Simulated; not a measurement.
One element of this relaxed crystal is hidden as X:

```
cell (Å)
  4.142 0.000 0.000
  -2.071 3.587 0.000
  0.000 0.000 5.693
  X 0.3333 0.6667 0.2500
  X 0.6667 0.3333 0.7500
  Pd 0.0000 0.0000 0.0000
  Pd 0.0000 0.0000 0.5000
```

All-electron LAPW under PBE, scalar-relativistic and without spin polarisation, finds it within 0.05 GPa of zero pressure, with a formation energy of -0.43 eV/atom from the elements, no gap. The structure needn't be the ground state.

Question: Which element is X?

Answer: Sb, which makes the crystal SbPd. Neighbours weren't tried against these numbers.

Time and hardware: of two timed runs behind this, the shorter took 8.6 s of wall time and the longer 1.8 min, on one thread of Intel Xeon Platinum 8488C (Sapphire Rapids). Shared hosts; development build.
